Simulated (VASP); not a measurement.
# CdTe: structure and properties in VASP, part 2 of 6

Wanted: the relaxed cell of CdTe and its properties. The start is a cell from a database of measured crystal structures.

VASP 6.6.1, plane waves and PAW; the level of theory is named at each step.

So far, gap on the k-mesh (eV): step 2 (full relaxation (rev-vdW-DF2)) 0.517; step 3 (second relaxation) 0.517. The relaxed cell has a = 6.552 Å (conventional setting).

### Step 4. Density, ELF and potential (rev-vdW-DF2)

Level of this step: rev-vdW-DF2; plane waves and PAW (Cd, Te) (VASP).

The relaxed cell gets a fresh self-consistent run, on a basis set for its own volume, to fix the density and to check the remaining stress.

The input, INCAR:

```
SYSTEM = CdTe
PREC = Accurate
ENCUT = 400
EDIFF = 1E-06
NELM = 100
ISMEAR = 0
SIGMA = 0.05
LREAL = .FALSE.
ALGO = Normal
GGA = MK
AGGAC = 0
LUSE_VDW = .TRUE.
PARAM1 = 0.1234
PARAM2 = 0.711357
ZAB_VDW = -1.8867
LASPH = .TRUE.
NBANDS = 15
LORBIT = 11
LWAVE = .FALSE.
LCHARG = .TRUE.
ISIF = 2
LELF = .TRUE.
LVHAR = .TRUE.
```

The input, POSCAR:

```
CdTe
1.0
    0.0000000000      3.2761012502      3.2761012502
    3.2761012502      0.0000000000      3.2761012502
    3.2761012502      3.2761012502      0.0000000000
Cd Te
1 1
Direct
    0.0000000000      0.0000000000      0.0000000000
    0.2500000000      0.2500000000      0.2500000000
```

The input, KPOINTS:

```
Automatic mesh
0
Gamma
5 5 5
0 0 0
```

PAW data sets: Cd and Te (PBE family, release 64).

Started as:

```bash
> mpirun -np 2 vasp_std
```

Output:

```text
[banner, memory and clock lines left out]
running    2 mpi-ranks, on    1 nodes
 distrk:  each k-point on    2 cores,    1 groups
 distr:  one band on    1 cores,    2 groups

 POSCAR found type information on POSCAR CdTe
 POSCAR found :  2 types and       2 ions
 [... a notice as in an earlier step ...]

 [... a notice as in an earlier step ...]

 LDA part: xc-table for (Slater+PW92), standard interpolation
|                                                                             |
|           W    W    AA    RRRRR   N    N  II  N    N   GGGG   !!!           |
|           W    W   A  A   R    R  NN   N  II  NN   N  G    G  !!!           |
|           W    W  A    A  R    R  N N  N  II  N N  N  G       !!!           |
|           W WW W  AAAAAA  RRRRR   N  N N  II  N  N N  G  GGG   !            |
|           WW  WW  A    A  R   R   N   NN  II  N   NN  G    G                |
|           W    W  A    A  R    R  N    N  II  N    N   GGGG   !!!           |
|                                                                             |
|     The number of bands has been changed from the values supplied in        |
|     The orbitals not found in the WAVECAR file will be initialized with     |
|     random numbers, which is usually adequate. For correlated               |
|     calculations, however, you should redo the groundstate calculation.     |
|     I found NBANDS = 15. Now, NBANDS = 16.                                  |
|                                                                             |

 POSCAR, INCAR and KPOINTS ok, starting setup
 FFT: planning ... GRIDC
 FFT: planning ... GRID_SOFT
 FFT: planning ... GRID
 WAVECAR not read
 entering main loop
       N       E                     dE             d eps       ncg     rms          rms(c)
DAV:   1     0.899456102120E+02    0.89946E+02   -0.71168E+03   320   0.788E+02
DAV:   2     0.259606078131E+01   -0.87350E+02   -0.83398E+02   392   0.214E+02
DAV:   3    -0.371421716496E+00   -0.29675E+01   -0.29638E+01   368   0.415E+01
DAV:   4    -0.402121847048E+00   -0.30700E-01   -0.30699E-01   488   0.349E+00
DAV:   5    -0.402189697137E+00   -0.67850E-04   -0.67850E-04   400   0.155E-01    0.507E+00
DAV:   6    -0.170498307361E+00    0.23169E+00   -0.40135E-01   376   0.737E+00    0.427E+00
DAV:   7    -0.154612421089E+00    0.15886E-01   -0.10192E-01   360   0.204E+00    0.167E+00
DAV:   8    -0.154837490332E+00   -0.22507E-03   -0.93797E-03   376   0.109E+00    0.471E-01
DAV:   9    -0.154926602614E+00   -0.89112E-04   -0.80269E-04   368   0.292E-01    0.924E-02
DAV:  10    -0.154942670926E+00   -0.16068E-04   -0.95607E-05   376   0.964E-02    0.480E-02
DAV:  11    -0.154954659550E+00   -0.11989E-04   -0.32228E-05   368   0.380E-02    0.313E-02
DAV:  12    -0.154953553676E+00    0.11059E-05   -0.25447E-06   368   0.115E-02    0.168E-02
DAV:  13    -0.154953379480E+00    0.17420E-06   -0.21375E-07   208   0.256E-03
   1 F= -.15495338E+00 E0= -.15495338E+00  d E =-.131573E-12
```

It took 29 s on 2 MPI ranks of AMD EPYC 7R43, shared host; peak memory 0.47 GiB.

From OUTCAR (step 4):

```text
The static configuration has the point symmetry T_d .

 Found     10 irreducible k-points:

   k-points           NKPTS =     10   k-points in BZ     NKDIM =     10   number of bands    NBANDS=     16

   NELECT =      18.0000    total number of electrons

 E-fermi :   2.2509

 k-point     3 :       0.4000    0.0000    0.0000
  band No.  band energies     occupation
    ...
      5      -6.0116      2.00000
      6      -5.7912      2.00000
      7      -2.0163      2.00000
      8       1.2919      2.00000
      9       1.2919      2.00000
     10       3.6796      0.00000
     11       7.1230      0.00000
     12       7.1230      0.00000
     13       8.5820      0.00000
     14       9.9448      0.00000
    ...

 k-point     4 :       0.2000    0.2000    0.0000
  band No.  band energies     occupation
    ...
      5      -6.0209      2.00000
      6      -6.0078      2.00000
      7      -0.1691      2.00000
      8       1.2093      2.00000
      9       1.2093      2.00000
     10       4.5431      0.00000
     11       5.4260      0.00000
     12       7.7752      0.00000
     13       7.7752      0.00000
     14       8.7990      0.00000
    ...

Total vdW correction in eV:      3.8076313

  Total        0.0150428      0.0150428      0.0150428      0.0000000      0.0000000      0.0000000
  in kB        0.3427177      0.3427177      0.3427177      0.0000000      0.0000000      0.0000000
  external PRESSURE =       0.3427177 kB  Pullay stress =       0.0000000 kB

  FREE ENERGIE OF THE ION-ELECTRON SYSTEM (eV)
  ---------------------------------------------------
  free  energy   TOTEN  =        -0.1549533795 eV

  energy  without entropy=       -0.1549533795  energy(sigma->0) =       -0.15495338

Total vdW correction in eV:      3.8075995

[... 12 parts as in an earlier step ...]

[... 2 further parts left out ...]
```

This step gave:

| Property | Result |
| --- | --- |
| SCF cycles | 13 |
| bands | 16 |
| Fermi energy | 2.251 eV |
| pressure | 0.03427 GPa |

Valence electrons inside each PAW sphere by angular momentum. Sphere charges, by row:

```csv
atom,s (e),p (e),d (e),tot (e)
Cd1,0.469,0.3,9.527,10.3
Te2,1.354,2.039,0.019,3.413
```

ELF in the ac plane of a cell with a along [110], b along [-110] and c along [001] of the cube at fractional y = 0.000, with atoms of Cd and Te within 0.2 Å of it. It is the smooth field of the valence electrons, not physical close to the nuclei.

Ten even steps from '_' (0.01) to '@' (0.86), each cell a mean:
```
__..::::++##%%%%**--::..____..::::++##%%%%**--::..__
..::::==%%@@@@@@@@**::::::..::::==%%@@@@@@@@**::::::
::::--##@@@@@@@@@@@@++::::::::--##@@@@@@@@@@@@++::::
::::++@@@@%%####@@@@##--::::::++@@@@%%####@@@@##--::
..--**@@@@%%**##@@@@%%==....--**@@@@%%**##@@@@%%==..
__::**%%@@@@%%%%@@@@##==..__::**%%@@@@%%%%@@@@##==..
__..==##@@@@@@@@@@%%**::____..==##@@@@@@@@@@%%**::__
____::++##%%@@@@%%**==..______::++##%%@@@@%%**==..__
______::==**##**++--..__________::==**##**++--..____
________..::----::..______________..::----::..______
____________________________________________________
____________________________________________________
____________________________________________________
......________________..........________________....
::::....__________....::::::::....__________....::::
::::::::..________..::::::::::::::..________..::::::
__::--::..........::::::..__::--::..........::::::..
____::::::==++==--::::..______::::::==++==--::::..__
```
Columns run along a (9.3 Å), rows up along c (6.6 Å), edges of the conventional cell, whose origin can differ from the input's. Atoms in or near the plane, at fractional coordinates: Cd at (0.50, 0.00), Cd at (0.00, 0.00), Te at (0.75, 0.75), Te at (0.25, 0.75).

Electrostatic potential energy in the ac plane of a cell with a along [110], b along [-110] and c along [001] of the cube at fractional y = 0.000, with atoms of Cd and Te within 0.2 Å of it. With pseudopotentials it is smooth inside the atoms' cores, unlike the true potential.

Ten even steps from '0' (-83 eV) to '9' (5 eV), each cell a mean:
```
77899999998877789999999887
88899877898888889987789888
88997422689988899742268998
99985000279999998500027999
99984000179999998400017999
99996100389999999610038999
99998645799999999864579999
99999988999999999998899999
99999999999999999999999999
99999999999999999999999999
99999999999999999999999999
99999999999999999999999999
99999999999999999999999999
99999999999999999999999999
99999999999999999999999999
88999999999888899999999988
78899999998877889999999887
77899999998877789999999887
```
Columns run along a (9.3 Å; values clipped at the 3rd and 97th percentile), rows up along c (6.6 Å), edges of the conventional cell, whose origin can differ from the input's. Atoms in or near the plane, at fractional coordinates: Cd at (0.50, 0.00), Cd at (0.00, 0.00), Te at (0.75, 0.75), Te at (0.25, 0.75).

Valence density in the ac plane of a cell with a along [110], b along [-110] and c along [001] of the cube at fractional y = 0.000, with atoms of Cd and Te within 0.2 Å of it. It is the smooth field of the valence electrons, not physical close to the nuclei.

Ten steps, logarithmic in the rise over the least value, from '0' (-0.4 e/Å³) to '9' (8.6 e/Å³), each cell a mean:
```
98644444445799864444444579
76544444444677654444444467
54445545544455444554554445
44445423554444444542355444
33445402444333344540244433
33345444544333334544454433
33344555443333334455544333
33334444433333333444443333
33333344333333333334433333
33333333333333333333333333
33333333333333333333333333
33333333333333333333333333
33333333333333333333333333
33333333333333333333333333
44333333333444433333333344
65433333334566543333333456
87543333334688754333333468
98643333345799864333334579
```
Columns run along a (9.3 Å), rows up along c (6.6 Å), edges of the conventional cell, whose origin can differ from the input's. Atoms in or near the plane, at fractional coordinates: Cd at (0.50, 0.00), Cd at (0.00, 0.00), Te at (0.75, 0.75), Te at (0.25, 0.75).

In this run the pressure is 0.03 GPa, small enough to go on.

### Step 5. Band structure (rev-vdW-DF2)

The mesh alone shows little of the dispersion and can miss band extrema, so KPOINTS_OPT adds a path through the symmetry points after the self-consistent cycle.

Edit INCAR of step 4 so:

```diff
@@ -16,8 +16,6 @@
 LASPH = .TRUE.
-NBANDS = 15
+NBANDS = 21
 LORBIT = 11
 LWAVE = .FALSE.
-LCHARG = .TRUE.
-ISIF = 2
-LELF = .TRUE.
-LVHAR = .TRUE.
+LCHARG = .FALSE.
+KPAR = 2
```

POSCAR is that of step 4.

KPOINTS is that of step 4.

The input, KPOINTS_OPT:

```
Line mode
16
Line-mode
Reciprocal
  0.00000000   0.00000000   0.00000000 GAMMA
  0.50000000   0.00000000   0.50000000 X

  0.50000000   0.00000000   0.50000000 X
  0.50000000   0.25000000   0.75000000 W

  0.50000000   0.25000000   0.75000000 W
  0.37500000   0.37500000   0.75000000 K

  0.37500000   0.37500000   0.75000000 K
  0.00000000   0.00000000   0.00000000 GAMMA

  0.00000000   0.00000000   0.00000000 GAMMA
  0.50000000   0.50000000   0.50000000 L

  0.50000000   0.50000000   0.50000000 L
  0.62500000   0.25000000   0.62500000 U

  0.62500000   0.25000000   0.62500000 U
  0.50000000   0.25000000   0.75000000 W

  0.50000000   0.25000000   0.75000000 W
  0.50000000   0.50000000   0.50000000 L

  0.50000000   0.50000000   0.50000000 L
  0.37500000   0.37500000   0.75000000 K

  0.62500000   0.25000000   0.62500000 U
  0.50000000   0.00000000   0.50000000 X
```

Started as:

```bash
> mpirun -np 2 vasp_std
```

Output:

```text
[... set-up lines as in an earlier step ...]
 entering main loop
       N       E                     dE             d eps       ncg     rms          rms(c)
DAV:   1     0.949589760987E+02    0.94959E+02   -0.70824E+03   428   0.605E+02
DAV:   2     0.308214669976E+01   -0.91877E+02   -0.87010E+02   493   0.177E+02
DAV:   3    -0.369349855739E+00   -0.34515E+01   -0.34361E+01   503   0.351E+01
DAV:   4    -0.402085434304E+00   -0.32736E-01   -0.32733E-01   557   0.303E+00
DAV:   5    -0.402189464998E+00   -0.10403E-03   -0.10403E-03   529   0.153E-01    0.507E+00
DAV:   6    -0.170664003517E+00    0.23153E+00   -0.29088E-01   488   0.561E+00    0.420E+00
DAV:   7    -0.154518844527E+00    0.16145E-01   -0.88717E-02   503   0.159E+00    0.167E+00
DAV:   8    -0.154866245943E+00   -0.34740E-03   -0.96567E-03   475   0.858E-01    0.390E-01
DAV:   9    -0.154946204008E+00   -0.79958E-04   -0.88171E-04   500   0.265E-01    0.783E-02
DAV:  10    -0.154945245104E+00    0.95890E-06   -0.89777E-05   503   0.921E-02    0.492E-02
DAV:  11    -0.154953887565E+00   -0.86425E-05   -0.32259E-05   485   0.353E-02    0.390E-02
DAV:  12    -0.154953579519E+00    0.30805E-06   -0.20656E-06   480   0.101E-02
   1 F= -.15495358E+00 E0= -.15495358E+00  d E =-.332629E-14
 Start KPOINTS_OPT (optional k-point list driver)
k-point batch [1-10\160]
       N       E                     dE             ncg
DAV:   1     0.253885575237E+03   -0.12211E+04      428
DAV:   2    -0.687988533494E+03   -0.94187E+03      485
DAV:   3    -0.725913058058E+03   -0.37925E+02      495
DAV:   4    -0.726228038837E+03   -0.31498E+00      554
DAV:   5    -0.726230062512E+03   -0.20237E-02      490
DAV:   6    -0.726230109973E+03   -0.47462E-04      516
DAV:   7    -0.726230111409E+03   -0.14354E-05      434
DAV:   8    -0.726230111462E+03   -0.53326E-07      343
[...]
k-point batch [151-160\160]
       N       E                     dE             ncg
DAV:   1     0.125703574287E+03   -0.50883E+04      428
DAV:   2    -0.774779467209E+03   -0.90048E+03      468
DAV:   3    -0.807189174088E+03   -0.32410E+02      513
DAV:   4    -0.807490947597E+03   -0.30177E+00      572
DAV:   5    -0.807492269063E+03   -0.13215E-02      516
DAV:   6    -0.807492295509E+03   -0.26446E-04      574
DAV:   7    -0.807492296149E+03   -0.63998E-06      468
```

Run time: 1.7 min. Hardware: 2 MPI ranks; peak memory 0.65 GiB; 3.3 min of CPU time.

OUTCAR, selected parts (step 5):

```text
   k-points           NKPTS =     10   k-points in BZ     NKDIM =     10   number of bands    NBANDS=     21

   NELECT =      18.0000    total number of electrons

 E-fermi :   2.2196

 k-point     1 :       0.0000    0.0000    0.0000
  band No.  band energies     occupation
    ...
      5      -6.0169      2.00000
      6      -6.0169      2.00000
      7       1.9641      2.00000
      8       1.9641      2.00000
      9       1.9641      2.00000
     10       2.4815      0.00000
     11       6.5387      0.00000
     12       6.5387      0.00000
     13       6.5387      0.00000
     14       9.2023      0.00000
    ...

Total vdW correction in eV:      3.8076435

  Total        0.0158642      0.0158642      0.0158642      0.0000000      0.0000000     -0.0000000
  in kB        0.3614314      0.3614314      0.3614314      0.0000000      0.0000000     -0.0000000
  external PRESSURE =       0.3614314 kB  Pullay stress =       0.0000000 kB

  FREE ENERGIE OF THE ION-ELECTRON SYSTEM (eV)
  ---------------------------------------------------
  free  energy   TOTEN  =        -0.1549535795 eV

  energy  without entropy=       -0.1549535795  energy(sigma->0) =       -0.15495358

Total vdW correction in eV:      3.8076182

[... 8 parts as in an earlier step ...]

[... 9 further parts left out ...]
```

Spin-orbit coupling is off here; with elements this heavy it splits and shifts levels by tenths of an eV or more.

Numbers from this step:

```
SCF cycles                        : 12
bands                             : 21
Fermi energy                      : 2.220 eV
pressure                          : 0.03614 GPa
least gap on mesh and path        : 0.5172 eV
least direct gap on mesh and path : 0.5172 eV
```

Electronic bands along the path, in eV, zero at the valence-band top; v1 is the highest filled band, c1 the lowest empty one:

```
          point     v4     v3     v2     v1    c1    c2    c3    c4
              Γ  -7.98   0.00   0.00   0.00  0.52  4.57  4.57  4.57
0.47 of the way  -7.97  -2.48  -0.94  -0.94  2.76  3.30  6.17  6.17
              X  -7.53  -4.19  -1.77  -1.77  2.54  2.58  8.53  8.88
0.47 of the way  -7.50  -4.14  -1.98  -1.92  3.13  3.15  7.42  7.47
              W  -7.46  -4.07  -2.22  -2.09  4.07  4.58  5.43  6.22
0.53 of the way  -7.48  -4.08  -2.38  -1.71  3.30  4.40  6.28  6.76
              K  -7.49  -4.09  -2.44  -1.46  2.81  4.38  7.18  7.32
0.53 of the way  -7.95  -2.81  -1.28  -0.36  2.55  4.66  5.17  5.39
              Γ  -7.98   0.00   0.00   0.00  0.52  4.57  4.57  4.57
0.47 of the way  -7.98  -2.51  -0.37  -0.37  1.82  5.05  5.07  5.07
              L  -7.66  -4.28  -0.73  -0.73  1.67  5.14  5.14  6.87
0.47 of the way  -7.60  -4.16  -1.74  -1.00  2.68  4.68  5.82  6.75
              U  -7.49  -4.09  -2.44  -1.46  2.81  4.38  7.18  7.32
0.47 of the way  -7.48  -4.08  -2.38  -1.71  3.30  4.40  6.28  6.76
              W  -7.46  -4.07  -2.22  -2.09  4.07  4.58  5.43  6.22
0.53 of the way  -7.58  -4.13  -1.90  -1.14  2.97  4.54  5.85  6.93
              L  -7.66  -4.28  -0.73  -0.73  1.67  5.14  5.14  6.87
0.53 of the way  -7.58  -4.13  -1.92  -1.06  2.80  4.69  6.00  6.64
              K  -7.49  -4.09  -2.44  -1.46  2.81  4.38  7.18  7.32
      jump to U  -7.49  -4.09  -2.44  -1.46  2.81  4.38  7.18  7.32
0.47 of the way  -7.51  -4.15  -2.08  -1.68  2.64  3.22  7.80  8.22
              X  -7.53  -4.19  -1.77  -1.77  2.54  2.58  8.53  8.88
```

Of the projections kept (Cd, Te), the largest for each band there; the rest of the weight can lie on other orbitals:

| point | v4 | v3 | v2 | v1 | c1 | c2 | c3 | c4 |
| --- | --- | --- | --- | --- | --- | --- | --- | --- |
| Γ | Cd 1.00 | Te 0.84 | Te 0.84 | Te 0.84 | Cd 0.58 | Cd 0.72 | Cd 0.72 | Cd 0.72 |
| X | Cd 0.89 | Cd 0.56 | Te 0.80 | Te 0.80 | Cd 0.61 | Cd 0.61 | Te 0.82 | Te 0.52 |
| W | Cd 0.88 | Cd 0.55 | Te 0.76 | Te 0.79 | Te 0.56 | Te 0.73 | Cd 0.64 | Cd 0.52 |
| K | Cd 0.89 | Cd 0.54 | Te 0.77 | Te 0.80 | Cd 0.60 | Te 0.61 | Te 0.56 | Te 0.55 |
| Γ | Cd 1.00 | Te 0.84 | Te 0.84 | Te 0.84 | Cd 0.58 | Cd 0.72 | Cd 0.72 | Cd 0.72 |
| L | Cd 0.92 | Te 0.55 | Te 0.81 | Te 0.81 | Cd 0.63 | Cd 0.61 | Cd 0.61 | Te 0.75 |

The path finds the gap of the mesh within 0.02 eV, so the mesh comes close to both band edges.

(Continued in part 3 of 6.)

[Lines on the potential files, build, host, timing and source positions are cut from VASP's logs without a mark.]

[Logs are printed without paths, hosts, clocks, repeated set-up lines and the standing remarks that a program may print on its own settings, such as how far it seeks lower states.]

[Hosts, paths, dates, database ids (printed as entryN), source tags and the programs' standing remarks are cut or masked in the printed files.]

[A measured line is paired with the nearest computed mode of its activity, which favours agreement.]

[In band tables of VASP the shares of atoms and orbitals are scaled to a sum of 1 inside the atoms' spheres.]
